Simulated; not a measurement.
**CuCl: levels along high-symmetry lines**

```
Cu Cl
1.0
     3.82162    0.00000    0.00000
    -1.91081    3.30962    0.00000
     0.00000    0.00000    6.31572
Cu Cl
2 2
Direct
  0.33333 0.66667 0.00309
  0.66667 0.33333 0.50309
  0.33333 0.66667 0.37291
  0.66667 0.33333 0.87291
```

Atom numbers follow the list: Cu1, Cu2, Cl3, Cl4.

The structure comes from a relaxation in the same program, started in the wurtzite type, and has space group P6_3mc. Whether it is a known phase or the ground state wasn't checked.

Method: DFT, PBE, all-electron LAPW, scalar-relativistic.

Sampling and basis: a Γ-centred 13×13×7 k mesh, Fermi–Dirac smearing of 0.03 eV, basis error target 1 meV/atom, no spin polarisation.

Points in fractions of the reciprocal vectors of this cell: Γ (0, 0, 0), M (0.5, 0, 0), K (0.333, 0.333, 0), A (0, 0, 0.5), L (0.5, 0, 0.5), H (0.333, 0.333, 0.5). The path joins them by straight lines in the order Γ–M–K–Γ–A–L–H–A–L; legs that retrace an earlier one aren't tabulated. Energies are in eV from the top of the valence band.

(1) Is there a gap, and where are the band edges?

(2) List the levels between -14 and 6 eV at the symmetry points.

Answers

(1) 0.56 eV, direct at Γ.

(2) 
Γ: -6.64, -4.95, -4.86 (×4), -1.56 (×2), -1.37 (×3), -0.57 (×2), -0.06, 0.00 (×2), 0.56, 2.80
M: -6.44, -6.14, -5.59, -5.11, -5.01, -4.88, -1.65, -1.60, -1.38, -1.34, -1.31, -1.27, -1.12, -1.08, -0.61, -0.51, 3.36, 4.01, 4.71, 5.76
K: -5.89 (×2), -5.82, -5.44, -5.30 (×2), -1.68, -1.62 (×2), -1.51, -1.23, -1.03 (×2), -0.91, -0.83 (×2), 4.39, 4.71 (×2)
A: -5.90 (×2), -4.86 (×4), -1.44 (×4), -0.84 (×2), -0.31 (×4), 2.25 (×2), 5.86 (×2)
L: -6.56 (×2), -5.05 (×2), -4.95 (×2), -1.41 (×2), -1.36 (×2), -1.35 (×2), -0.86 (×2), -0.81 (×2), 3.30 (×2), 5.33 (×2)
H: -6.29 (×2), -5.64 (×2), -4.85 (×2), -1.60 (×2), -1.39 (×2), -1.16 (×2), -1.10 (×2), -0.78 (×2), 4.35 (×2), 5.60 (×2)

Run time: the run behind this (4 atoms in its input) needed 3 min of wall time on one thread (processor not recorded). The program was a development build.
